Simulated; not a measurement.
Relaxed sheet of Te₂Mo (a trial structure of the 1H type), cell area A = 10.636 Å²:

```xyz
3
Lattice="3.5044 0.0000 0.0000 -1.7522 3.0349 0.0000 0.0000 0.0000 32.0000" Properties=species:S:1:pos:R:3 pbc="T T F"
Mo    0.0000    0.0000   16.0000
Te    0.0000    2.0233   17.8167
Te    0.0000    2.0233   14.1833
```

These are results of DFT PBE+D3(BJ), scalar-relativistic, plane waves, PAW, not measurements. Plane waves to 420 eV, a k mesh through Γ of 12×12×1 on the computed 3-atom cell and Gaussian smearing (0.02 eV); no spin polarisation. The sheet is isolated along c (Coulomb cut-off).

Under biaxial strain, atoms relaxed, stress positive in compression; ΔE is the free energy at this smearing, of which the stress is the derivative:

```csv
strain (%),σxx (N/m),σyy (N/m),ΔE (meV/cell),thickness (Å)
-2,2.344,2.344,29.68,3.688
+2,-1.996,-1.996,27.72,3.581
```

(1) Which in-plane elastic constants follow from the stresses?

(2) Do the energies agree?

(3) The unstrained thickness between the outer atoms is 3.633 Å. How does it respond?

An atom lies near a switch of its D3 coefficient C6 between reference coordination numbers, so the dispersion energy changes steeply there and can make or shift the minimum.

Answers

(1) With εxx = εyy = ε the tension along x is (C11 + C12)ε. The central difference gives C11 + C12 = (2.344 − (-1.996))/0.04 = 108.5 N/m and C22 + C12 = 108.5 N/m. The layer modulus for a change of area, (C11 + C22 + 2C12)/4, is 54.2 N/m.

(2) The second difference [ΔE(−ε) + ΔE(+ε)]/(A·ε²) = (29.68 + 27.72) meV/(10.636 Å² × 0.0004) × 16.02 N/m per eV/Å² = 216.1 N/m should equal C11 + C22 + 2C12 = 217.0 N/m; they differ by 0.4 %, so the two routes agree. The stress in compression and in tension differ in size because of the third-order constants.

(3) d ln t/dε = (3.581 − 3.688)/(3.633 × 0.04) = -0.74: the sheet thins as it is stretched, as its bonds turn towards the plane.

Cost: 6 runs of about 4.8 core-minutes in all, on Intel Xeon 6975P-C (Granite Rapids) (shared hosts).

The sheet resists equal stretching along both in-plane axes through its covalent Mo–Te framework, with a layer modulus of 54.2 N/m. Tellurium's large, diffuse 5p orbitals overlap less effectively with the Mo 4d orbitals than the valence p orbitals of sulfur or selenium do, which is why the telluride is generally the softest of the three related sheets.

The thickness response of -0.74 shows that bond rotation is only part of the mechanism. For the printed geometry, Mo–Te bonds of fixed length would require a stronger thinning, so the bonds must also lengthen under tension and shorten under compression. The larger stress in compression fits the usual anharmonicity of such bonds, whose repulsion rises faster on shortening than their attraction does on stretching.

The equality of the two stress components follows from the threefold symmetry and is no separate test of isotropy. Equal biaxial strain leaves C11 and C12 unseparated, so neither the in-plane Poisson ratio nor stability against shear follows from these data.
